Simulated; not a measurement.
# RbLaS2 (NaFeO2 type): zero-pressure volume and bulk modulus with revPBE

The task here is to estimate one member of a computed series from the others.

Method: DFT revPBE, scalar-relativistic, plane waves, PAW.

2 further runs of the same task are left out: 1 that didn't finish, 1 set aside as unsound or not needed.

### The structure to begin with

The structure is trigonal, space group R-3m (No. 166). The conventional cell has a = 4.304 Å, b = 4.304 Å, c = 22.846 Å, α = 90.00°, β = 90.00°, γ = 120.00°. Rb (site symmetry -3m) has 6 S at 3.38 Å as nearest neighbours. La (site symmetry -3m) has 6 S at 2.91 Å as nearest neighbours. S (site symmetry 3m) has 3 La at 2.91 Å and 3 Rb at 3.38 Å as nearest neighbours.

As a file:

```cif
data_structure
_symmetry_space_group_name_H-M 'P 1'
_symmetry_Int_Tables_number 1
_cell_length_a 8.0105
_cell_length_b 8.0105
_cell_length_c 8.0105
_cell_angle_alpha 31.167
_cell_angle_beta 31.167
_cell_angle_gamma 31.167
_cell_volume 122.16
loop_
_atom_site_label
_atom_site_type_symbol
_atom_site_fract_x
_atom_site_fract_y
_atom_site_fract_z
_atom_site_occupancy
Rb1 Rb 0.50000 0.50000 0.50000 1
La1 La 0.00000 0.00000 0.00000 1
S1 S 0.26690 0.26690 0.26690 1
S2 S 0.73310 0.73310 0.73310 1
```

At PBE, an earlier run found 0.76 GPa for this cell of 30.541 Å³/atom (6×6×6 mesh), mesh gap 2.65 eV.

The first run:

The input, input.yaml:

```yaml
crystal:
  lattice:
    - [2.1519397108, 1.2424229713, 7.6153698385]
    - [-2.1519397108, 1.2424229713, 7.6153698385]
    - [0.0, -2.4848459425, 7.6153698385]
  atoms:
    - { symbol: Rb, position: [0.5, 0.5, 0.5] }
    - { symbol: La, position: [0.0, 0.0, 0.0] }
    - { symbol: S, position: [0.266903275, 0.266903275, 0.266903275] }
    - { symbol: S, position: [0.733096725, 0.733096725, 0.733096725] }
basis:
  ecutwfc: 420
  ecutrho_ratio: 4
kpoints:
  mp_grid: { grid: [6, 6, 6] }
hamiltonian:
  xc: revpbe
scf:
  occupations: { method: gaussian, width: 0.05 }
output:
  forces: true
  stress: true
  eigenvalues: true
relax:
  f_tol: 0.02
  max_steps: 40
  cell: { stress_tol: 0.2, fix: [volume] }
```

Command:

```console
dft run input.yaml --threads 4 --pin off --max-ram 6144MiB --backend cpu --events-out ev --progress --plain --runs-dir out
```

Steps of the session up to this table: At the given cell; Stepping to 30.943 Å³/atom; Stepping to 32.198 Å³/atom; Stepping to 32.195 Å³/atom; Volume × 0.98 of the new zero; Volume × 1.02 of the new zero; Volume × 0.96 of the new zero; Volume × 1.04 of the new zero.

One of the session's tables, all rows but one given; the rest of the session is left out.

It belongs to the step «Energy and pressure against volume». 

| volume (Å³/atom) | energy (meV/atom) | pressure (GPa) |
| --- | --- | --- |
| 30.907 | 5.77 | 1.49 |
| 31.551 | ? | ? |
| 32.195 | 0.00 | 0.00 |
| 32.839 | 1.25 | -0.62 |
| 33.483 | 4.88 | -1.18 |

**Question.** Estimate the row for volume (Å³/atom) = 31.551.

Worked estimate for «energy (meV/atom)». A straight line through the neighbours (30.907, 5.77) and (32.195, 0.00) gives 5.77 + (0.00 − 5.77) × (31.551 − 30.907) / (32.195 − 30.907) = 2.89; a parabola fitted to 3 rows on both sides gives 1.51.

The run gave: energy (meV/atom): 1.40; pressure (GPa): 0.71. In «energy (meV/atom)» the line misses by +1.49 and the parabola by +0.11.

Wall times with 4 atoms in the input, where recorded: revPBE fixed-volume relaxation (8 runs), 3.9 to 8 s each; PBE fixed-volume relaxation, 8.3 s. They ran on 4 threads of Arm Neoverse V1. This isn't a like-for-like benchmark. The hosts were shared, so the times are rough. The program was a development build.
